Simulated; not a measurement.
## Equation of state of tungsten, omega (AlB2-type)

All numbers below come from an electronic-structure code, DFT, r2SCAN, plane waves (500 eV) with PAW, scalar-relativistic. The PAW files were generated under PBE, with cores re-solved for the functional.

The cell is scaled uniformly from the relaxed one, with fractional coordinates and shape fixed. Energies are extrapolated to zero smearing, pressures are those at the given smearing. Magnetic state: spin not included.

```csv
V (Å³/atom),E − E₀ (meV/atom),P (GPa)
14.335,261.9,48.28
14.986,107.1,28.78
15.638,24.3,12.91
16.289,0.0,-0.01
16.941,23.1,-10.54
17.593,84.9,-19.11
18.244,178.1,-26.08
```

(1) Fit a third-order Birch-Murnaghan equation.

## Answers

(1) V₀ = 16.28 Å³/atom, B₀ = 292 GPa, B₀′ = 4.1.

Run times: 7 timed runs behind this (r2SCAN equation of state) took 18 to 24 s of wall time each (median 19 s), on one thread of Intel Xeon Platinum 8259CL (Skylake/Cascade Lake). Shared hosts; development build.
